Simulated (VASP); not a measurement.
# GaP in VASP: work function with PBEsol

Aim: the work function of GaP with PBEsol.

Program: VASP 6.6.1. These are calculated values, not measurements. Logs are shortened: lines on timing, memory, paths and dates and some standing lists are left out, and cuts for length are marked.

**1. The slab as given**

The cell holds a slab with vacuum, 12 atoms: a = 3.845 Å, b = 5.437 Å, c = 30.338 Å, α = 90.00°, β = 90.00°, γ = 90.00°.

The cell was built by a generator and needn't be a form met in nature.

**2. Work function, PBEsol**

INCAR

```
SYSTEM = GaP
  PREC = Accurate
  ENCUT = 520
  EDIFF = 1E-6
  ISMEAR = 0
  SIGMA = 0.05
  LREAL = .FALSE.
  LASPH = .TRUE.
  NELM = 80
  ALGO = Normal
  ISIF = 2
  LWAVE = .FALSE.
  LCHARG = .TRUE.
  LDIPOL = .TRUE.
  IDIPOL = 3
  DIPOL = 0.5 0.5 0.500
  GGA = PS
  LVHAR = .TRUE.
  LVACPOTAV = .TRUE.
  KPAR = 4
```

KPOINTS

```
Automatic mesh
0
G
  9 6 1
  0 0 0
```

POSCAR

```
GaP                                     
1.0
    3.8445820100      0.0000000000      0.0000000000
    0.0000000000      5.4370600000      0.0000000000
    0.0000000000      0.0000000000     30.3380669500
  Ga              P             
     6     6
Direct
     0.0000000000000000    0.0550047008387941    0.3556617251287332
     0.5000000000000000    0.4810710767085600    0.4019132164162676
     0.0000000000000000    0.9841919603342671    0.4695552731462533
     0.5000000000000000    0.4841919603342672    0.5304447268537467
     0.0000000000000000    0.9810710767085599    0.5980834935837301
     0.5000000000000000    0.5550047008387944    0.6443382748712669
     0.5000000000000000    0.2619397357922088    0.3343972251541852
     0.0000000000000000    0.7315850783253013    0.4056392303533399
     0.5000000000000000    0.2362074480008690    0.4670345598267683
     0.0000000000000000    0.7362074480008690    0.5329654401732318
     0.5000000000000000    0.2315850783253010    0.5943574796466580
     0.0000000000000000    0.7619397357922087    0.6656027748458148
```

Potentials or basis: VASP PAW PBE potentials, release 64 (Ga_d, P).

Launch:

```
$ cat potpaw_PBE.64/Ga_d/POTCAR potpaw_PBE.64/P/POTCAR > POTCAR
$ mpirun -np 4 vasp_std > vasp.out
```

OUTCAR:

```text
SYSTEM = GaP
   PREC = Accurate
   ENCUT = 520
   EDIFF = 1E-6
   ISMEAR = 0
   LREAL = .FALSE.
   LASPH = .TRUE.
   NELM = 80
   ISIF = 2
   GGA = PS

 ion  position               nearest neighbor table
   1  0.000  0.055  0.356-   7 2.32   7 2.32   8 2.32
   2  0.500  0.481  0.402-   8 2.36   8 2.36   7 2.37   9 2.38
   3  0.000  0.984  0.470-  10 2.35   9 2.36   9 2.36   8 2.38
   4  0.500  0.484  0.530-   9 2.35  10 2.36  10 2.36  11 2.38
   5  0.000  0.981  0.598-  11 2.36  11 2.36  12 2.37  10 2.38
   6  0.500  0.555  0.644-  12 2.32  12 2.32  11 2.32
   7  0.500  0.262  0.334-   1 2.32   1 2.32   2 2.37
   8  0.000  0.732  0.406-   1 2.32   2 2.36   2 2.36   3 2.38
   9  0.500  0.236  0.467-   4 2.35   3 2.36   3 2.36   2 2.38
  10  0.000  0.736  0.533-   3 2.35   4 2.36   4 2.36   5 2.38
  11  0.500  0.232  0.594-   6 2.32   5 2.36   5 2.36   4 2.38
  12  0.000  0.762  0.666-   6 2.32   6 2.32   5 2.37

  LATTYP: Found a simple orthorhombic cell.
 ALAT       =     3.8445820100
 B/A-ratio  =     1.4142135571
 C/A-ratio  =     7.8911223304

  Lattice vectors:

 A1 = (   3.8445820100,   0.0000000000,   0.0000000000)
 A2 = (   0.0000000000,   5.4370600000,   0.0000000000)
 A3 = (   0.0000000000,   0.0000000000,  30.3380669500)

Analysis of symmetry for initial positions (statically):
=====================================================================
 Subroutine PRICEL returns:
 Original cell was already a primitive cell.

 Routine SETGRP: Setting up the symmetry group for a
 simple orthorhombic supercell.

 Subroutine GETGRP returns: Found  4 space group operations
 (whereof  2 operations were pure point group operations)
 out of a pool of  8 trial point group operations.

The static configuration has the point symmetry C_1h.
 The point group associated with its full space group is C_2v.

Analysis of symmetry for dynamics (positions and initial velocities):
=====================================================================
 Subroutine PRICEL returns:
 Original cell was already a primitive cell.

 Routine SETGRP: Setting up the symmetry group for a
 simple orthorhombic supercell.

 Subroutine GETGRP returns: Found  4 space group operations
 (whereof  2 operations were pure point group operations)
 out of a pool of  8 trial point group operations.

The dynamic configuration has the point symmetry C_1h.
 The point group associated with its full space group is C_2v.

 Subroutine INISYM returns: Found  4 space group operations
 (whereof  2 operations are pure point group operations),
 and found     1 'primitive' translations

----------------------------------------------------------------------------------------

                                     Primitive cell

  volume of cell :     634.1634

  direct lattice vectors                    reciprocal lattice vectors
     3.844582010  0.000000000  0.000000000     0.260106300  0.000000000  0.000000000
     0.000000000  5.437060000  0.000000000     0.000000000  0.183922929  0.000000000
     0.000000000  0.000000000 30.338066950     0.000000000  0.000000000  0.032961889

  length of vectors
     3.844582010  5.437060000 30.338066950     0.260106300  0.183922929  0.032961889

  position of ions in fractional coordinates (direct lattice)
     0.000000000  0.055004701  0.355661725
     0.500000000  0.481071077  0.401913216
     0.000000000  0.984191960  0.469555273
     0.500000000  0.484191960  0.530444727
     0.000000000  0.981071077  0.598083494
     0.500000000  0.555004701  0.644338275
     0.500000000  0.261939736  0.334397225
     0.000000000  0.731585078  0.405639230
     0.500000000  0.236207448  0.467034560
     0.000000000  0.736207448  0.532965440
     0.500000000  0.231585078  0.594357480
     0.000000000  0.761939736  0.665602775

  ion indices of the primitive-cell ions
   primitive index   ion index
                 1           1
                 2           2
                 3           3
                 4           4
                 5           5
                 6           6
                 7           7
                 8           8
                 9           9
                10          10
                11          11
                12          12

----------------------------------------------------------------------------------------

 KPOINTS: Automatic mesh

Automatic generation of k-mesh.
 Grid dimensions read from file:
 generate k-points for:    9    6    1

 Generating k-lattice:

  Cartesian coordinates                     Fractional coordinates (reciprocal lattice)
     0.028900700  0.000000000  0.000000000     0.111111111  0.000000000  0.000000000
     0.000000000  0.030653821  0.000000000     0.000000000  0.166666667  0.000000000
     0.000000000  0.000000000  0.032961889     0.000000000  0.000000000  1.000000000

  Length of vectors
     0.028900700  0.030653821  0.032961889

  Shift w.r.t. Gamma in fractional coordinates (k-lattice)
     0.000000000  0.000000000  0.000000000

 Subroutine IBZKPT returns following result:
 ===========================================

 Found     20 irreducible k-points:

 Following reciprocal coordinates:
            Coordinates               Weight
  0.000000  0.000000  0.000000      1.000000
  0.111111  0.000000  0.000000      2.000000
  0.222222  0.000000  0.000000      2.000000
  0.333333  0.000000  0.000000      2.000000
  0.444444  0.000000  0.000000      2.000000
  0.000000  0.166667  0.000000      2.000000
[... 12 lines left out ...]
  0.333333  0.500000  0.000000      2.000000
  0.444444  0.500000  0.000000      2.000000
   k-points           NKPTS =     20   k-points in BZ     NKDIM =     20   number of bands    NBANDS=     64
   number of dos      NEDOS =    301   number of ions     NIONS =     12
   total plane-waves  NPLWV = 288000
   dimension x,y,z NGX =    30 NGY =   40 NGZ =  240
   dimension x,y,z NGXF=    60 NGYF=   80 NGZF=  480
   ions per type =               6   6
   NGX,Y,Z   is equivalent  to a cutoff of  12.97, 12.23, 13.15 a.u.
   NGXF,Y,Z  is equivalent  to a cutoff of  25.94, 24.46, 26.30 a.u.
 SYSTEM =  GaP
   PREC   = accura    normal or accurate (medium, high low for compatibility)
   ISTART =      0    job   : 0-new  1-cont  2-samecut
   ICHARG =      2    charge: 1-file 2-atom 10-const
   ISPIN  =      1    spin polarized calculation?
   LNONCOLLINEAR =      F non collinear calculations
   LSORBIT =      F    spin-orbit coupling
   LASPH  =      T    aspherical Exc in radial PAW
   ENCUT  =  520.0 eV  38.22 Ry    6.18 a.u.   7.15 10.11 56.41*2*pi/ulx,y,z
   NELM   =     80;   NELMIN=  2; NELMDL= -5     # of ELM steps
   EDIFF  = 0.1E-05   stopping-criterion for ELM
   LREAL  =      F    real-space projection
   EDIFFG = 0.1E-04   stopping-criterion for IOM
   NSW    =      0    number of steps for IOM
   IBRION =     -1    ionic relax: 0-MD 1-quasi-New 2-CG
   NFREE  =      0    steps in history (QN), initial steepest desc. (CG)
   ISIF   =      2    stress and relaxation
   ISYM   =      2    0-nonsym 1-usesym 2-fastsym
   POTIM  = 0.5000    time-step for ionic-motion
   TEBEG  =    0.0;   TEEND  =   0.0 temperature during run
   PSTRESS=    0.0 pullay stress
   NELECT =     108.0000    total number of electrons
   NUPDOWN=      -1.0000    fix difference up-down
   EMIN   =  10.00;   EMAX   =-10.00  energy-range for DOS
   EFERMI =   0.00;   METHOD = LEGACY
   ISMEAR =     0;   SIGMA  =   0.05  broadening in eV -4-tet -1-fermi 0-gaus
   EFERMI_NEDOS =   21; number of points for ismear=-14 and -15
   IALGO  =     38    algorithm
   IMIX   =      4    mixing-type and parameters
     AMIX     =   0.40;   BMIX     =  1.00
     AMIX_MAG =   1.60;   BMIX_MAG =  1.00
  volume/ion in A,a.u.               =      52.85       356.63
  Fermi-wavevector in a.u.,A,eV,Ry     =   0.907435  1.714804 11.203567  0.823439
  Thomas-Fermi vector in A             =   2.031242
   LORBIT       =      0    0 simple, 1 ext, 2 COOP (PROOUT), +10 PAW based schemes
   GGA     = PS    functional components
   LHFCALC =     F    Hartree Fock is set to
   AEXX    =    0.0000 exact exchange contribution
   IVDW    =     0    specifies the selected vdW correction
   LEPSILON=     F    determine dielectric tensor
   LRPA    =     F    only Hartree local field effects (RPA)
 non-spin polarized calculation
 Gauss-broadening in eV      SIGMA  =   0.05
  energy-cutoff  :      520.00
  volume of cell :      634.16
 maximum number of plane-waves:     17162
 NGX is ok and might be reduce to    30
   NGX = 15   NGY = 21   NGZ =113

 number of electron     107.9999988 magnetization

 dipolmoment           0.000000      0.000000      0.001005 electrons x Angstroem

 Free energy of the ion-electron system (eV)
  ---------------------------------------------------
  ext. energy  EPLUGINS =         0.00000000
  ---------------------------------------------------
  free energy    TOTEN  =       -57.24523371 eV

  energy without entropy =      -57.24523371  energy(sigma->0) =      -57.24523371

 E-fermi :  -1.2829     XC(G=0):  -4.3020

 val. band max:       -1.5333888337   @ k =   0.0000   0.0000   0.0000
 cond. band min:      -0.5343893126   @ k =   0.4444   0.0000   0.0000
 fundamental gap:      0.9989995211
 Fermi energy:        -1.2828553141

 k-point     1 :       0.0000    0.0000    0.0000
  band No.  band energies     occupation
      1     -16.2780      2.00000
      2     -16.2704      2.00000
      3     -16.1887      2.00000
      4     -16.1807      2.00000
      5     -16.1443      2.00000
      6     -16.1363      2.00000
[... 56 lines left out ...]
     63       2.4572      0.00000
     64       2.5444      0.00000

 k-point     2 :       0.1111    0.0000    0.0000
  band No.  band energies     occupation
      1     -16.2756      2.00000
      2     -16.2680      2.00000
      3     -16.1875      2.00000
      4     -16.1799      2.00000
      5     -16.1423      2.00000
      6     -16.1352      2.00000
[... 56 lines left out ...]
     63       2.2867      0.00000
     64       2.6645      0.00000

 k-point     3 :       0.2222    0.0000    0.0000
  band No.  band energies     occupation
      1     -16.2706      2.00000
      2     -16.2631      2.00000
      3     -16.1848      2.00000
      4     -16.1776      2.00000
      5     -16.1461      2.00000
      6     -16.1404      2.00000
[... 1128 lines left out ...]
     63       3.1477      0.00000
     64       3.1498      0.00000

 k-point    20 :       0.4444    0.5000    0.0000
  band No.  band energies     occupation
      1     -16.2539      2.00000
      2     -16.2464      2.00000
      3     -16.1788      2.00000
      4     -16.1714      2.00000
      5     -16.1658      2.00000
      6     -16.1585      2.00000
[... 56 lines left out ...]
     63       3.0190      0.00000
     64       3.0201      0.00000

------------------------ aborting loop because EDIFF is reached ----------------------------------------

  FORCE on cell =-STRESS in cart. coord.  units (eV):
  Direction    XX          YY          ZZ          XY          YZ          ZX
  --------------------------------------------------------------------------------------
  -------------------------------------------------------------------------------------
  Total       -2.4308249     -0.9278515     -0.1957272      0.0000000      0.0000000      0.0000000
  in kB       -6.1413395     -2.3441635     -0.4944936      0.0000000      0.0000000      0.0000000
  external PRESSURE =      -2.9933322 kB  Pullay stress =       0.0000000 kB

 VOLUME and BASIS-vectors are now :
 -----------------------------------------------------------------------------
  energy-cutoff  :      520.00
  volume of cell :      634.16
      direct lattice vectors                 reciprocal lattice vectors
     3.844582010  0.000000000  0.000000000     0.260106300  0.000000000  0.000000000
     0.000000000  5.437060000  0.000000000     0.000000000  0.183922929  0.000000000
     0.000000000  0.000000000 30.338066950     0.000000000  0.000000000  0.032961889

 POSITION                                       TOTAL-FORCE (eV/Angst)
 -----------------------------------------------------------------------------------
      0.00000      0.29906     10.79009         0.000000     -0.002135      0.005412
      1.92229      2.61561     12.19327         0.000000      0.010434      0.001773
      0.00000      5.35111     14.24540         0.000000      0.008149      0.004942
      1.92229      2.63258     16.09267         0.000000      0.008149     -0.004942
      0.00000      5.33414     18.14470         0.000000      0.010434     -0.001773
      1.92229      3.01759     19.54798         0.000000     -0.002135     -0.005412
      1.92229      1.42418     10.14497         0.000000     -0.007314      0.013692
      0.00000      3.97767     12.30631         0.000000     -0.006005     -0.010788
      1.92229      1.28427     14.16893         0.000000     -0.003129      0.013068
      0.00000      4.00280     16.16914         0.000000     -0.003129     -0.013068
      1.92229      1.25914     18.03166         0.000000     -0.006005      0.010788
      0.00000      4.14271     20.19310         0.000000     -0.007314     -0.013692
 -----------------------------------------------------------------------------------
    total drift:                                0.000000      0.000076      0.139314

  FREE ENERGIE OF THE ION-ELECTRON SYSTEM (eV)
  ---------------------------------------------------
  free  energy   TOTEN  =       -57.2452337113 eV

  energy  without entropy=      -57.2452337113  energy(sigma->0) =      -57.24523371

 vacuum level on the upper side and lower side of the slab         3.773         3.764
```

Wall time 5.9 min (4 MPI ranks of Intel Xeon 6975P-C (Granite Rapids), shared host); peak memory 0.95 GiB.

Results:

* Free energy: -57.2452 eV
* Largest force: 0.016 eV/Å
* Band gap on the k mesh: 1.00 eV, indirect (least direct gap 1.64 eV)
* Ionisation potential of the upper face: 5.31 eV

Forces in eV/Å, atoms in the order of the input:
```
Ga   0.000 -0.002  0.005
Ga   0.000  0.010  0.002
Ga   0.000  0.008  0.005
Ga   0.000  0.008 -0.005
Ga   0.000  0.010 -0.002
Ga   0.000 -0.002 -0.005
P    0.000 -0.007  0.014
P    0.000 -0.006 -0.011
P    0.000 -0.003  0.013
P    0.000 -0.003 -0.013
P    0.000 -0.006  0.011
P    0.000 -0.007 -0.014
```

Caveat: the PAW data sets were made with another functional, which shifts forces and pressure a little.
